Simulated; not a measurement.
All numbers below come from DFT PBE, scalar-relativistic, plane waves, PAW. Several structures of ZrMo₂C₂ were relaxed, and the powder pattern of one of them was computed from 10° to 70° in 2θ (λ = 1.5406 Å; lines under 1 % are left out).

Cu Kα1 powder pattern (kinematic, no thermal factors).
2θ (°) (relative intensity): 19.66 (26), 24.01 (30), 31.12 (7), 37.08 (100), 37.16 (16), 39.93 (23), 44.58 (37), 49.16 (8), 51.27 (8), 51.47 (5), 55.68 (2), 59.39 (8), 61.38 (25), 64.88 (12), 68.52 (3)

Problem. Which structure gives it?
1.

```
Zr Mo C
1.0
     3.62874    0.00000    0.00000
     0.00000    3.62874    0.00000
     0.00000    0.00000    4.61393
Zr Mo C
1 2 2
Cartesian
  0.0000 0.0000 0.0000
  1.8144 0.0000 2.3070
  0.0000 1.8144 2.3070
  1.8144 1.8144 3.8613
  1.8144 1.8144 0.7527
```

2.

```
Zr Mo C
1.0
    -2.03071    2.03071    4.51213
     2.03071   -2.03071    4.51213
     2.03071    2.03071   -4.51213
Zr Mo C
1 2 2
Direct
  0.00000 0.00000 0.00000
  0.25000 0.75000 0.50000
  0.75000 0.25000 0.50000
  0.69433 0.69433 0.00000
  0.30567 0.30567 0.00000
```

3.

```
Zr Mo C
1.0
     4.16329    0.00000    0.00000
     0.00000    4.16329    0.00000
     0.00000    0.00000    7.26731
Zr Mo C
2 4 4
Cartesian
  0.0000 2.0816 2.3697
  2.0816 0.0000 4.8976
  0.0000 0.0000 0.0000
  2.0816 2.0816 0.0000
  0.0000 2.0816 5.0546
  2.0816 0.0000 2.2127
  0.0000 0.0000 3.6337
  2.0816 2.0816 3.6337
  0.0000 2.0816 7.1622
  2.0816 0.0000 0.1052
```

Solution. 2. Its strongest line, at 2θ = 37.08°, has d = λ/(2 sin θ) = 2.423 Å and is the (1 1 2) reflection of the conventional I4/mmm cell with a = 4.061 Å, c = 9.024 Å. The others have their strongest lines at 40.2° (1); 39.4° (3).

The cells needn't be stable.
